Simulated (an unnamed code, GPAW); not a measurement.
# A Pd chain with a Ti atom bridging one bond: relaxation, then transmission at several levels

How well does a Pd chain with a Ti atom bridging one bond conduct once its atoms have relaxed, and how much do cheaper levels lose?

Calculated with GPAW 26.7.0 and the unnamed code; unnamed-code plane waves; relaxation of the junction with the lead ends held, in the first sound run; inputs show where later runs differ.

### 1. Starting point

The cell holds 17 atoms: 16 Pd and 1 Ti. Cell: a = 9.000 Å, b = 9.000 Å, c = 40.200 Å, α = 90.0°, β = 90.0°, γ = 90.0°. Regions: left lead, 8 atoms (8 Pd); channel, 1 atom (1 Ti); right lead, 8 atoms (8 Pd). Vacuum lies along a and b. The structure is stacked along c, and the current runs across the ab planes.

### 2. Relaxing the atoms

Transmission follows bond lengths closely, so the atoms between the held lead ends are relaxed first, from a slightly shaken start that lets symmetry break.

Contents of input.yaml:

```yaml
crystal:
  lattice:
    - [9.0, 0.0, 0.0]
    - [0.0, 9.0, 0.0]
    - [0.0, 0.0, 40.2]
  atoms:
    - { symbol: Pd, position: [0.5, 0.5, 0.0310945274] }
    - { symbol: Pd, position: [0.5, 0.5, 0.0932835821] }
    - { symbol: Pd, position: [0.5, 0.5, 0.1554726368] }
    - { symbol: Pd, position: [0.5, 0.5, 0.2176616915] }
    - { symbol: Pd, position: [0.5, 0.5, 0.2798507463] }
    - { symbol: Pd, position: [0.5, 0.5, 0.342039801] }
    - { symbol: Pd, position: [0.5036708748, 0.5011281043, 0.4038258919] }
    - { symbol: Pd, position: [0.4957991938, 0.4936845958, 0.4664318196] }
    - { symbol: Ti, position: [0.7097473297, 0.4970928135, 0.4998343511] }
    - { symbol: Pd, position: [0.4998271799, 0.4924107239, 0.5342724975] }
    - { symbol: Pd, position: [0.493243848, 0.506198747, 0.5962118667] }
    - { symbol: Pd, position: [0.5, 0.5, 0.657960199] }
    - { symbol: Pd, position: [0.5, 0.5, 0.7201492537] }
    - { symbol: Pd, position: [0.5, 0.5, 0.7823383085] }
    - { symbol: Pd, position: [0.5, 0.5, 0.8445273632] }
    - { symbol: Pd, position: [0.5, 0.5, 0.9067164179] }
    - { symbol: Pd, position: [0.5, 0.5, 0.9689054726] }
kpoints:
  mp_grid: { grid: [1, 1, 2] }
hamiltonian:
  xc: pbe
scf:
  occupations: { method: fermi_dirac, width: 0.1 }
relax:
  f_tol: 0.03
  max_steps: 80
  constraints: [{ sites: [0, 1, 2, 3, 4, 5, 11, 12, 13, 14, 15, 16] }]
```

Launch:

```bash
$ dft run input.yaml --threads 4 --pin off --max-ram 8192MiB --backend cpu --events-out ev --progress --plain --runs-dir out
```

Numbers of over 12 decimals in the logs are rounded to 6 here.

Output:

```text
Engine: dft, aarch64-unknown-linux-gnu
Pseudopotentials: kind: paw
Pseudopotential: Pd, paw, valence charge 18, recommended cutoff 420 eV (normal), Pd.paw
Pseudopotential: Ti, paw, valence charge 12, recommended cutoff 420 eV (normal), Ti.paw
Functional definition: PBE
  parameter kappa = 0.804
  parameter beta = 0.066725
  exchange = pbe_x(kappa = kappa, mu = beta*pi^2/3)
  correlation = pbe_c(beta = beta)
Crystal: 17 atoms, lattice volume = 3256.200 Å³
Basis set: ecut = 420 eV, 63571 PW (Γ), exchange–correlation on 128×128×540 points (8 copies of the dense FFT grid, shifted against one another)
Bands: 180, of which v1, the nominal top of the filled ones, is band 150 counted from 1 (149 counted from 0)
Symmetry: 1 space group operations
Space group: P1 (ITA 1), of the structure as read, at distance tolerance 1.5e-4 Å
k-points: 2
Non-local potential: Pd, projectors of the file, l = 0: 2, l = 1: 2, l = 2: 2, l = 3: 1
Non-local potential: Ti, projectors of the file, l = 0: 3, l = 1: 2, l = 2: 3, l = 3: 1
PAW form: soft (Blöchl's): semilocal exchange-correlation on the pseudo side does not see the compensation charge
PAW one-centre angular grid: Pd, 590 points (default); XC on 64 Gauss nodes
PAW one-centre angular grid: Ti, 590 points (default); XC on 64 Gauss nodes
Initial density: superposition of atomic densities (neutral atoms: chi_scale 0, normalization atom), corrected by the library's trained network
Initial wavefunctions: pseudopotential atomic-orbital guess
Functional: x = pbe(κ = 0.804, μ = 0.219515), c = pbe(β = 0.066725)
SCF iter   1: F=—  HF=-114026.079643 eV  |F-HF|=—  |Δ(HF+E_count)|=         —  Δρ=8.73e-3  dr2=2.81e1  ethr=1.77e-3  ⟨swp⟩=10.5  Hψ=1781  notcnv=0  defer=6
preconditioner: auto → LDOS  [metal: Δε(μ)=0.034 eV  Ē_g=3.494 eV  σ=0.100 eV  W_gap=0.09  n_scr=346 (ndim 8)  ℏωp=8.3 eV  f_vac=0.774  D(μ)=46.20/eV (n_scr^D=248)  β→1.0]
SCF iter   2: F=—  HF=-114037.110740 eV  |F-HF|=—  |Δ(HF+E_count)|=    1.10e1  Δρ=6.89e-2  dr2=6.17e2  ethr=1.77e-3  ⟨swp⟩=5.5  Hψ=844  notcnv=0  defer=7  recentre
SCF iter   3: F=—  HF=-114025.879304 eV  |F-HF|=—  |Δ(HF+E_count)|=    1.12e1  Δρ=8.16e-3  dr2=2.14e1  ethr=1.77e-3  ⟨swp⟩=5.5  Hψ=979  notcnv=0  defer=5
SCF iter   4: F=—  HF=-114025.561023 eV  |F-HF|=—  |Δ(HF+E_count)|=   3.18e-1  Δρ=5.98e-3  dr2=1.33e1  ethr=1.77e-3  ⟨swp⟩=1.5  Hψ=384  notcnv=0  defer=5
SCF iter   5: F=—  HF=-114025.319942 eV  |F-HF|=—  |Δ(HF+E_count)|=   2.41e-1  Δρ=3.47e-3  dr2=1.07e0  ethr=1.77e-3  ⟨swp⟩=2.0  Hψ=367  notcnv=0  defer=5
SCF iter   6: F=—  HF=-114025.395655 eV  |F-HF|=—  |Δ(HF+E_count)|=   7.57e-2  Δρ=5.32e-3  dr2=5.77e0  ethr=3.57e-4  ⟨swp⟩=2.0  Hψ=416  notcnv=0  defer=7  recentre
SCF iter   7: F=—  HF=-114025.329003 eV  |F-HF|=—  |Δ(HF+E_count)|=   6.67e-2  Δρ=3.77e-3  dr2=2.41e0  ethr=3.57e-4  ⟨swp⟩=1.0  Hψ=353  notcnv=0  defer=7
SCF iter   8: F=—  HF=-114025.312609 eV  |F-HF|=—  |Δ(HF+E_count)|=   1.64e-2  Δρ=3.02e-3  dr2=1.31e0  ethr=3.57e-4  ⟨swp⟩=2.5  Hψ=356  notcnv=0  defer=7
SCF iter   9: F=—  HF=-114025.294569 eV  |F-HF|=—  |Δ(HF+E_count)|=   1.80e-2  Δρ=1.18e-3  dr2=1.86e-1  ethr=3.57e-4  ⟨swp⟩=1.5  Hψ=354  notcnv=0  defer=7
SCF iter  10: F=—  HF=-114025.291597 eV  |F-HF|=—  |Δ(HF+E_count)|=   2.97e-3  Δρ=2.02e-4  dr2=1.66e-3  ethr=6.19e-5  ⟨swp⟩=1.0  Hψ=383  notcnv=0  defer=7
SCF iter  11: F=—  HF=-114025.292478 eV  |F-HF|=—  |Δ(HF+E_count)|=   8.81e-4  Δρ=2.52e-4  dr2=9.11e-3  ethr=5.54e-7  ⟨swp⟩=2.0  Hψ=651  notcnv=0  defer=7
SCF iter  12: F=—  HF=-114025.292484 eV  |F-HF|=—  |Δ(HF+E_count)|=   5.08e-6  Δρ=1.28e-4  dr2=2.25e-3  ethr=5.54e-7  ⟨swp⟩=1.0  Hψ=353  notcnv=0  defer=7
SCF iter  13: F=—  HF=-114025.292489 eV  |F-HF|=—  |Δ(HF+E_count)|=   5.00e-6  Δρ=2.63e-5  dr2=6.10e-5  ethr=5.54e-7  ⟨swp⟩=1.0  Hψ=353  notcnv=0  defer=7
SCF iter  14: F=-114025.292487 eV  HF=-114025.292496 eV  |F-HF|=9.21e-6  |Δ(HF+E_count)|=   7.42e-6  Δρ=1.45e-5  dr2=1.39e-5  ethr=7.50e-9  ⟨swp⟩=4.0  Hψ=1021  notcnv=0
SCF 1 converged in 14 iterations: F = -114025.292487 eV  dr2 = 1.39e-5
  greatest PAW one-centre occupation: 0.999 electrons in one spin orbital (limit 2), on the Pd atom at site 6 (counted from 0), in its partial waves of l = 0
relax step   1: F+E_penalty+E_count = -114025.29248679 eV  Δ(F+E_penalty+E_count) = +0.000e0 eV  max|allowed force component| = 2.666e0 eV/Å  Δτ_max = 0.0000 Å  (14 SCF iters, dr2 threshold 2.25e-5 eV, accepted)
Initial density: handed on by an earlier stage of this run
Initial wavefunctions: those handed on with the density
iter 1 solved again at ethr=7.28e-4 eV; its pass at ethr=3.10e-3 eV (dr2=2.18e0 eV) is discarded
SCF iter   1: F=—  HF=-114025.733428 eV  |F-HF|=—  |Δ(HF+E_count)|=         —  Δρ=4.38e-3  dr2=2.17e0  ethr=7.28e-4  ⟨swp⟩=1.5  Hψ=1372  notcnv=0  defer=7
preconditioner: auto → LDOS  [metal: Δε(μ)=0.016 eV  Ē_g=3.559 eV  σ=0.100 eV  W_gap=0.04  n_scr=346 (ndim 8)  ℏωp=8.3 eV  f_vac=0.778  D(μ)=45.87/eV (n_scr^D=240)  β→1.0]
SCF iter   2: F=—  HF=-114025.721410 eV  |F-HF|=—  |Δ(HF+E_count)|=   1.20e-2  Δρ=5.67e-3  dr2=3.67e0  ethr=7.23e-4  ⟨swp⟩=2.5  Hψ=571  notcnv=0  defer=7
SCF iter   3: F=—  HF=-114025.658520 eV  |F-HF|=—  |Δ(HF+E_count)|=   6.29e-2  Δρ=1.59e-3  dr2=3.40e-1  ethr=7.23e-4  ⟨swp⟩=2.0  Hψ=601  notcnv=0  defer=7
SCF iter   4: F=—  HF=-114025.652338 eV  |F-HF|=—  |Δ(HF+E_count)|=   6.18e-3  Δρ=6.10e-4  dr2=4.65e-2  ethr=1.13e-4  ⟨swp⟩=1.0  Hψ=383  notcnv=0  defer=7
SCF iter   5: F=—  HF=-114025.652198 eV  |F-HF|=—  |Δ(HF+E_count)|=   1.40e-4  Δρ=1.34e-4  dr2=1.53e-3  ethr=1.55e-5  ⟨swp⟩=1.0  Hψ=353  notcnv=0  defer=7
SCF iter   6: F=—  HF=-114025.652279 eV  |F-HF|=—  |Δ(HF+E_count)|=   8.06e-5  Δρ=5.77e-5  dr2=3.89e-4  ethr=5.09e-7  ⟨swp⟩=2.0  Hψ=411  notcnv=0  defer=7
SCF iter   7: F=-114025.652272 eV  HF=-114025.652305 eV  |F-HF|=3.33e-5  |Δ(HF+E_count)|=   2.65e-5  Δρ=2.82e-5  dr2=5.11e-5  ethr=3.33e-8  ⟨swp⟩=3.5  Hψ=1111  notcnv=0
SCF 2 converged in 7 iterations: F = -114025.652272 eV  dr2 = 5.11e-5
  greatest PAW one-centre occupation: 0.999 electrons in one spin orbital (limit 2), on the Pd atom at site 11 (counted from 0), in its partial waves of l = 0
relax step   2: F+E_penalty+E_count = -114025.65227191 eV  Δ(F+E_penalty+E_count) = -3.598e-1 eV  max|allowed force component| = 1.220e0 eV/Å  Δτ_max = 0.1929 Å  (7 SCF iters, dr2 threshold 1.00e-4 eV, accepted)
iter 1 solved again at ethr=7.15e-4 eV; its pass at ethr=3.10e-3 eV (dr2=2.15e0 eV) is discarded
SCF iter   1: F=—  HF=-114025.955517 eV  |F-HF|=—  |Δ(HF+E_count)|=         —  Δρ=5.88e-3  dr2=2.14e0  ethr=7.15e-4  ⟨swp⟩=1.0  Hψ=1403  notcnv=0  defer=7
preconditioner: auto → LDOS  [metal: Δε(μ)=0.027 eV  Ē_g=3.582 eV  σ=0.100 eV  W_gap=0.07  n_scr=346 (ndim 8)  ℏωp=8.3 eV  f_vac=0.778  D(μ)=46.24/eV (n_scr^D=248)  β→1.0]
SCF iter   2: F=—  HF=-114025.888001 eV  |F-HF|=—  |Δ(HF+E_count)|=   6.75e-2  Δρ=5.37e-3  dr2=2.33e0  ethr=7.14e-4  ⟨swp⟩=4.0  Hψ=614  notcnv=0  defer=9
SCF iter   3: F=—  HF=-114025.775103 eV  |F-HF|=—  |Δ(HF+E_count)|=   1.13e-1  Δρ=1.18e-3  dr2=1.75e-1  ethr=7.14e-4  ⟨swp⟩=2.5  Hψ=453  notcnv=0  defer=7
SCF iter   4: F=—  HF=-114025.775026 eV  |F-HF|=—  |Δ(HF+E_count)|=   7.67e-5  Δρ=3.95e-4  dr2=1.39e-2  ethr=5.83e-5  ⟨swp⟩=1.0  Hψ=353  notcnv=0  defer=7
SCF iter   5: F=—  HF=-114025.775334 eV  |F-HF|=—  |Δ(HF+E_count)|=   3.08e-4  Δρ=1.77e-4  dr2=2.05e-3  ethr=4.64e-6  ⟨swp⟩=2.0  Hψ=395  notcnv=0  defer=7
SCF iter   6: F=—  HF=-114025.775332 eV  |F-HF|=—  |Δ(HF+E_count)|=   2.44e-6  Δρ=6.63e-5  dr2=3.32e-4  ethr=6.82e-7  ⟨swp⟩=2.0  Hψ=552  notcnv=0  defer=7
SCF iter   7: F=-114025.775377 eV  HF=-114025.775413 eV  |F-HF|=3.64e-5  |Δ(HF+E_count)|=   8.19e-5  Δρ=3.35e-5  dr2=7.41e-5  ethr=3.10e-8  ⟨swp⟩=3.5  Hψ=1279  notcnv=0
SCF 3 converged in 7 iterations: F = -114025.775377 eV  dr2 = 7.41e-5
relax step   3: F+E_penalty+E_count = -114025.77537706 eV  Δ(F+E_penalty+E_count) = -1.231e-1 eV  max|allowed force component| = 7.618e-1 eV/Å  Δτ_max = 0.2000 Å  (7 SCF iters, dr2 threshold 9.30e-5 eV, accepted)
[... from here on, the SCF cycles and remarks between the steps are left out ...]
relax step   4: F+E_penalty+E_count = -114025.90313949 eV  Δ(F+E_penalty+E_count) = -1.278e-1 eV  max|allowed force component| = 3.297e-1 eV/Å  Δτ_max = 0.1956 Å  (8 SCF iters, dr2 threshold 1.00e-4 eV, accepted)
relax step   5: F+E_penalty+E_count = -114026.01901629 eV  Δ(F+E_penalty+E_count) = -1.159e-1 eV  max|allowed force component| = 1.735e-1 eV/Å  Δτ_max = 0.1960 Å  (9 SCF iters, dr2 threshold 2.04e-5 eV, accepted)
relax step   6: F+E_penalty+E_count = -114026.09348997 eV  Δ(F+E_penalty+E_count) = -7.447e-2 eV  max|allowed force component| = 1.401e-1 eV/Å  Δτ_max = 0.1949 Å  (10 SCF iters, dr2 threshold 5.64e-6 eV, accepted)
relax step   7: F+E_penalty+E_count = -114026.13001178 eV  Δ(F+E_penalty+E_count) = -3.652e-2 eV  max|allowed force component| = 8.717e-2 eV/Å  Δτ_max = 0.2000 Å  (8 SCF iters, dr2 threshold 5.44e-6 eV, accepted)
relax step   8: F+E_penalty+E_count = -114026.15188521 eV  Δ(F+E_penalty+E_count) = -2.187e-2 eV  max|allowed force component| = 5.562e-2 eV/Å  Δτ_max = 0.1966 Å  (9 SCF iters, dr2 threshold 2.94e-6 eV, accepted)
relax step   9: F+E_penalty+E_count = -114026.16472357 eV  Δ(F+E_penalty+E_count) = -1.284e-2 eV  max|allowed force component| = 5.761e-2 eV/Å  Δτ_max = 0.1950 Å  (10 SCF iters, dr2 threshold 1.20e-6 eV, accepted)
relax step  10: F+E_penalty+E_count = -114026.17024369 eV  Δ(F+E_penalty+E_count) = -5.520e-3 eV  max|allowed force component| = 2.014e-2 eV/Å  Δτ_max = 0.2000 Å  (10 SCF iters, dr2 threshold 1.35e-6 eV, accepted)
relax step  11: F+E_penalty+E_count = -114026.17024448 eV  Δ(F+E_penalty+E_count) = -7.935e-7 eV  max|allowed force component| = 2.017e-2 eV/Å  Δτ_max = 0.0000 Å  (4 SCF iters, accepted)
relax step  12: F+E_penalty+E_count = -114026.17095248 eV  Δ(F+E_penalty+E_count) = -7.080e-4 eV  max|allowed force component| = 2.034e-2 eV/Å  Δτ_max = 0.0836 Å  (10 SCF iters, accepted)
relax step  13: F+E_penalty+E_count = -114026.17124862 eV  Δ(F+E_penalty+E_count) = -2.961e-4 eV  max|allowed force component| = 1.543e-2 eV/Å  Δτ_max = 0.0395 Å  (9 SCF iters, accepted)
SCF iter   1: F=—  HF=-114026.173285 eV  |F-HF|=—  |Δ(HF+E_count)|=         —  Δρ=6.98e-4  dr2=2.30e-2  ethr=4.37e-5  ⟨swp⟩=4.0  Hψ=733  notcnv=0  defer=11
preconditioner: auto → LDOS  [metal: Δε(μ)=0.037 eV  Ē_g=3.560 eV  σ=0.100 eV  W_gap=0.09  n_scr=346 (ndim 8)  ℏωp=8.3 eV  f_vac=0.776  D(μ)=48.03/eV (n_scr^D=264)  β→1.0]
SCF iter   2: F=—  HF=-114026.172285 eV  |F-HF|=—  |Δ(HF+E_count)|=   1.00e-3  Δρ=4.39e-4  dr2=8.99e-3  ethr=7.66e-6  ⟨swp⟩=2.0  Hψ=645  notcnv=0  defer=11
SCF iter   3: F=—  HF=-114026.170462 eV  |F-HF|=—  |Δ(HF+E_count)|=   1.82e-3  Δρ=1.15e-4  dr2=8.77e-4  ethr=3.00e-6  ⟨swp⟩=2.0  Hψ=616  notcnv=0  defer=11
SCF iter   4: F=—  HF=-114026.170454 eV  |F-HF|=—  |Δ(HF+E_count)|=   7.21e-6  Δρ=3.76e-5  dr2=6.30e-5  ethr=2.92e-7  ⟨swp⟩=2.0  Hψ=403  notcnv=0  defer=11
SCF iter   5: F=—  HF=-114026.171353 eV  |F-HF|=—  |Δ(HF+E_count)|=   8.99e-4  Δρ=1.21e-5  dr2=1.28e-5  ethr=2.10e-8  ⟨swp⟩=2.0  Hψ=643  notcnv=0  defer=11
SCF iter   6: F=—  HF=-114026.171356 eV  |F-HF|=—  |Δ(HF+E_count)|=   2.65e-6  Δρ=5.83e-6  dr2=2.52e-6  ethr=4.27e-9  ⟨swp⟩=2.0  Hψ=406  notcnv=0  defer=11
SCF iter   7: F=—  HF=-114026.171357 eV  |F-HF|=—  |Δ(HF+E_count)|=   6.73e-7  Δρ=2.41e-6  dr2=4.64e-7  ethr=8.40e-10  ⟨swp⟩=2.0  Hψ=526  notcnv=0  defer=11
SCF iter   8: F=-114026.171357 eV  HF=-114026.171357 eV  |F-HF|=1.08e-9  |Δ(HF+E_count)|=   1.34e-7  Δρ=8.29e-7  dr2=3.80e-8  ethr=3.33e-11  ⟨swp⟩=4.0  Hψ=1154  notcnv=0
SCF 14 converged in 8 iterations: F = -114026.171357 eV  dr2 = 3.80e-8
relax step  14: F+E_penalty+E_count = -114026.17135688 eV  Δ(F+E_penalty+E_count) = -1.083e-4 eV  max|allowed force component| = 7.297e-3 eV/Å  Δτ_max = 0.0331 Å  (8 SCF iters, accepted)
SCF converged after 8 iterations
Free energy (F): -114026.171357 eV
Harris-Foulkes:  -114026.171357 eV  (|F-HF|=1.08e-9)
Internal energy: -114024.639782 eV  (E = F + TS)
E sigma→0 (E₀):  -114025.405570 eV
Entropy (-TS):   -1.531575 eV (-90.093 meV/atom)
Fermi energy:    -3.131141 eV
--- Per-component energies (eV) ---
  E_band       = -8876.899457
  E_kinetic    = 8506.691460
  E_local      = -104366.186031  (includes V_loc(G=0)·N_el)
  E_nonlocal   = 3523.483937
  E_hartree    = 46196.434859
  E_xc         = -2747.802454
  E_vxc        = -3437.684092  (∫ρ·V_xc dr)
  E_paw        = -61084.717667  (= ΣΔE_a)
  E_vpaw       = -5496.079913  (= ΣTr[D̂ρ^β])
  E_aug_tail   = 0.003390  (compensation charges beyond the density's cutoff)
  E_ewald      = -4052.547277
  E_smearing   = -1.531575  (= −TS)
  E_closure    = -0.000000  (closes the sum)
  Σ components = -114026.171357   (vs F -114026.171357, Δ=0.00e0)
--- Forces (eV/Å), atoms counted from 1 ---
  atom   1  Pd    -0.00042437    -0.00017376    -0.00042019
  atom   2  Pd     0.00094140     0.00051064     0.00671515
  atom   3  Pd     0.00319420     0.00180147     0.00572367
  atom   4  Pd     0.00502195     0.00224284     0.03275216
  atom   5  Pd     0.03038734     0.01518158    -0.01571342
  atom   6  Pd    -0.03715148    -0.02240728     0.04878200
  atom   7  Pd    -0.00198191     0.00170349     0.00026132
  atom   8  Pd     0.00465065     0.00260080     0.00324623
  atom   9  Ti    -0.00729725    -0.00147981    -0.00245491
  atom  10  Pd     0.00223094     0.00166957    -0.00161269
  atom  11  Pd    -0.00169146     0.00111534     0.00033972
  atom  12  Pd    -0.03695872    -0.02290624    -0.04848661
  atom  13  Pd     0.03039263     0.01566778     0.01565054
  atom  14  Pd     0.00502771     0.00235512    -0.03278140
  atom  15  Pd     0.00318042     0.00184494    -0.00567611
  atom  16  Pd     0.00093256     0.00052780    -0.00674078
  atom  17  Pd    -0.00042695    -0.00017484     0.00041759
  max |Σ_I F_I| component: 7.94e-5 eV/Å
--- Relaxed structure (14 steps of the walk, 14 accepted, 0 SCFs on fresh bases) ---
  F+E_penalty+E_count = -114026.17135688 eV   max|allowed force component| = 7.297e-3 eV/Å
  atoms:
    - { symbol: Pd, position: [0.5, 0.5, 0.0310945274] }
    - { symbol: Pd, position: [0.5, 0.5, 0.0932835821] }
    - { symbol: Pd, position: [0.5, 0.5, 0.1554726368] }
    - { symbol: Pd, position: [0.5, 0.5, 0.217662] }
    - { symbol: Pd, position: [0.5, 0.5, 0.2798507463] }
    - { symbol: Pd, position: [0.5, 0.5, 0.342039801] }
    - { symbol: Pd, position: [0.597014, 0.551576, 0.400778] }
    - { symbol: Pd, position: [0.480195, 0.480955, 0.456807] }
    - { symbol: Ti, position: [0.600254, 0.559509, 0.500008] }
    - { symbol: Pd, position: [0.480535, 0.481056, 0.543256] }
    - { symbol: Pd, position: [0.596742, 0.552915, 0.599261] }
    - { symbol: Pd, position: [0.5, 0.5, 0.657960199] }
    - { symbol: Pd, position: [0.5, 0.5, 0.7201492537] }
    - { symbol: Pd, position: [0.5, 0.5, 0.7823383085] }
    - { symbol: Pd, position: [0.5, 0.5, 0.8445273632] }
    - { symbol: Pd, position: [0.5, 0.5, 0.906716] }
    - { symbol: Pd, position: [0.5, 0.5, 0.9689054726] }
```

Run time: 8.1 min. Hardware: 4 threads of Arm Neoverse N1, shared host; peak memory 4.9 GiB.

The steps of the relaxation:

```
step  energy less that of the first step (eV)  largest force component (eV/Å)
   1                                   0.0000                          2.6663
   2                                  -0.3598                          1.2196
   3                                  -0.4829                          0.7618
   4                                  -0.6107                          0.3297
   5                                  -0.7265                          0.1735
   6                                  -0.8010                          0.1401
   7                                  -0.8375                          0.0872
   8                                  -0.8594                          0.0556
   9                                  -0.8722                          0.0576
  10                                  -0.8778                          0.0201
  11                                  -0.8778                          0.0202
  12                                  -0.8785                          0.0203
  13                                  -0.8788                          0.0154
  14                                  -0.8789                          0.0073
```

The atoms that moved most (Å):

```
atom      dx      dy      dz  length
 Ti9  -0.985   0.562   0.007   1.134
Pd11   0.931   0.420   0.123   1.029
 Pd7   0.840   0.454  -0.123   0.963
 Pd8  -0.140  -0.115  -0.387   0.427
Pd10  -0.174  -0.102   0.361   0.414
```

The relaxed structure:

```cif
data_structure
_symmetry_space_group_name_H-M 'P 1'
_symmetry_Int_Tables_number 1
_cell_length_a 9.0000
_cell_length_b 9.0000
_cell_length_c 40.2000
_cell_angle_alpha 90.000
_cell_angle_beta 90.000
_cell_angle_gamma 90.000
_cell_volume 3256.20
loop_
_atom_site_label
_atom_site_type_symbol
_atom_site_fract_x
_atom_site_fract_y
_atom_site_fract_z
_atom_site_occupancy
Pd1 Pd 0.50000 0.50000 0.03109 1
Pd2 Pd 0.50000 0.50000 0.09328 1
Pd3 Pd 0.50000 0.50000 0.15547 1
Pd4 Pd 0.50000 0.50000 0.21766 1
Pd5 Pd 0.50000 0.50000 0.27985 1
Pd6 Pd 0.50000 0.50000 0.34204 1
Pd7 Pd 0.59701 0.55158 0.40078 1
Pd8 Pd 0.48019 0.48095 0.45681 1
Ti9 Ti 0.60025 0.55951 0.50001 1
Pd10 Pd 0.48053 0.48106 0.54326 1
Pd11 Pd 0.59674 0.55292 0.59926 1
Pd12 Pd 0.50000 0.50000 0.65796 1
Pd13 Pd 0.50000 0.50000 0.72015 1
Pd14 Pd 0.50000 0.50000 0.78234 1
Pd15 Pd 0.50000 0.50000 0.84453 1
Pd16 Pd 0.50000 0.50000 0.90672 1
Pd17 Pd 0.50000 0.50000 0.96891 1
```

This step gave:

* free energy: -114026.1714 eV
* smearing term TS: 1.532 eV
* symmetry operations: 1

The relaxation lowered the energy of the cell by 0.879 eV.

(Part 1 of 4 ends here.)

[Logs are printed without paths, hosts, clocks, repeated set-up lines and the standing remarks that a program may print on its own settings, such as how far it seeks lower states.]

[Hosts, paths, dates, database ids (printed as entryN), source tags and the programs' standing remarks are cut or masked in the printed files.]
